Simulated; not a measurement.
# LuRu2Si2 (ThCr2Si2 type): a single-point run

The task is a single-point run on LuRu2Si2 (ThCr2Si2 type). The structure is shown as the input types it.

Computed with an electronic-structure code (DFT PBE, spin-orbit coupling, plane waves, PAW, unless a step's input says otherwise).

## 1. The structure to begin with

It takes space group I4/mmm (No. 139, tetragonal). The conventional cell has a = 4.155 Å, b = 4.155 Å, c = 9.481 Å, α = 90.00°, β = 90.00°, γ = 90.00°. Lu (site symmetry 4/mmm) is surrounded by 8 Ru at 3.15 Å and 10 Si at 3.18 to 3.51 Å. Ru (site symmetry -4m2) has 4 Si at 2.37 Å as nearest neighbours. Si (site symmetry 4mm) has 4 Ru at 2.37 Å and 1 Si at 2.46 Å and 4 Lu at 3.18 Å as nearest neighbours.

Coordinates:

```cif
data_structure
_symmetry_space_group_name_H-M 'I4/mmm'
_symmetry_Int_Tables_number 139
_cell_length_a 4.1548
_cell_length_b 4.1548
_cell_length_c 9.4814
_cell_angle_alpha 90.000
_cell_angle_beta 90.000
_cell_angle_gamma 90.000
_cell_volume 163.67
loop_
_atom_site_label
_atom_site_type_symbol
_atom_site_symmetry_multiplicity
_atom_site_Wyckoff_symbol
_atom_site_fract_x
_atom_site_fract_y
_atom_site_fract_z
_atom_site_occupancy
Lu1 Lu 2 a 0.00000 0.00000 0.00000 1
Ru1 Ru 4 d 0.00000 0.50000 0.25000 1
Si1 Si 4 e 0.00000 0.00000 0.37035 1
```

## 2. The calculation

input.yaml

```yaml
crystal:
  lattice:
    - [-2.0773857672, 2.0773857672, 4.7406871573]
    - [2.0773857672, -2.0773857672, 4.7406871573]
    - [2.0773857672, 2.0773857672, -4.7406871573]
  atoms:
    - { symbol: Lu, position: [0.0, 0.0, 0.0] }
    - { symbol: Ru, position: [0.75, 0.25, 0.5] }
    - { symbol: Ru, position: [0.25, 0.75, 0.5] }
    - { symbol: Si, position: [0.3703526904, 0.3703526904, 0.0] }
    - { symbol: Si, position: [0.6296473096, 0.6296473096, 0.0] }
basis:
  ecutwfc: "120 eV"
  ecutrho_ratio: 4
kpoints:
  mp_grid: { grid: [10, 10, 10] }
hamiltonian:
  xc: pbe
scf:
  occupations: { method: gaussian, width: 0.05 }
  max_iter: 100
output:
  forces: true
  stress: true
magnetization:
  noncollinear: true
  spin_orbit: true
```

On the command line:

```
> dft run input.yaml --threads 4 --pin off --max-ram 8192MiB --backend cpu --events-out ev --progress --plain --runs-dir out
```

Q: Will this input give a usable result? If not, why, and what should change?

The run converged and reported no error, with warnings (cutoff below recommended). It gives a pressure of -58 GPa, which is large.

The suspect setting: basis.ecutwfc is 120 eV. The cutoff lies far under what these potentials need. The potentials' recommended cutoff is 420 eV.

To check: set basis.ecutwfc to 420.

Run times: of two timed runs behind this (inputs of 5 atoms), the shorter took 10 s of wall time and the longer 5.8 min, on 4 threads of Arm Neoverse V2. The hosts were shared with other jobs. The program was a development build.
